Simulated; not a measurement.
**EuSe: equation of state**

An exercise on one series of results from a longer session: the logs are not shown, and one member is left open.

Program: an electronic-structure code. Level of theory: DFT PBE, scalar-relativistic. These are calculated values, not measurements.

1 further run of the same task is left out (set aside as unsound or not needed).

### The system as given

The structure is cubic, space group F-43m (No. 216). Conventional cell: a = 6.815 Å, b = 6.815 Å, c = 6.815 Å, α = 90.00°, β = 90.00°, γ = 90.00°. Around Eu (site symmetry -43m) lie 4 Se at 2.95 Å. Around Se (site symmetry -43m) lie 4 Eu at 2.95 Å.

Coordinates:

```
CELL_PARAMETERS angstrom
0.00000 3.40730 3.40730
3.40730 0.00000 3.40730
3.40730 3.40730 0.00000
ATOMIC_POSITIONS crystal
Eu 0.00000 0.00000 0.00000
Se 0.25000 0.25000 0.25000
```

The cell was relaxed by PAW from a hypothetical start (zincblende type); it needn't be the stable phase of this composition.

Atoms are numbered in the order of the input: Eu1, Se2.

Set-up of the first run:

Contents of input.yaml:

```yaml
crystal:
  lattice:
    - [0.0, 3.3383326384, 3.3383326384]
    - [3.3383326384, 0.0, 3.3383326384]
    - [3.3383326384, 3.3383326384, 0.0]
  atoms:
    - { symbol: Eu, position: [0.0, 0.0, 0.0], spin: 7.0 }
    - { symbol: Se, position: [0.25, 0.25, 0.25] }
magnetization:
  spin_polarized: true
kpoints:
  mp_grid: { grid: [11, 11, 11] }
scf:
  occupations: { method: fermi_dirac, width: 0.05 }
hamiltonian:
  xc: pbe
  pseudopotentials: { kind: all_electron, lapw: { basis_error: 0.0005 } }
output:
  forces: true
  stress: true
  eigenvalues: true
```

Steps of the session up to this table: Volume × 0.9405, LAPW; Volume × 0.9405, PAW; Volume × 0.9405, crystal datasets; Volume × 0.98, LAPW; Volume × 0.98, PAW; Volume × 1.02, LAPW; Volume × 1.02, PAW; Volume × 1.06, LAPW; Volume × 1.06, PAW; Volume × 1.06, crystal datasets.

One table of the session follows, with a row left open; its other results are not shown here.

| method | volume (Å³/atom) | moment Eu1 (μB) |
| --- | --- | --- |
| LAPW | 37.204 | 6.88 |
| LAPW | 38.766 | ? |
| LAPW | 39.558 | 6.91 |
| LAPW | 40.349 | 6.91 |
| LAPW | 41.931 | 6.93 |
| PAW | 37.204 | 6.78 |
| PAW | 38.766 | 6.80 |
| PAW | 39.558 | 6.81 |
| PAW | 40.349 | 6.82 |
| PAW | 41.931 | 6.84 |
| crystal datasets | 37.204 | 6.78 |
| crystal datasets | 39.558 | 6.81 |
| crystal datasets | 41.931 | 6.84 |

**Question.** Estimate the row for LAPW, 38.766.

The run gave: moment Eu1 (μB): 6.90. In the column «moment Eu1 (μB)» it lies between LAPW, 37.204 (6.88) and LAPW, 39.558 (6.91).

To keep in mind: Warnings in the runs' records: gradients without spin orbit, crystal datasets made.

Timing: 13 timed runs behind this (inputs of 2 atoms) took 40 s to 3.1 min of wall time each (median 91 s), on one thread (processor not recorded). The program was a development build.
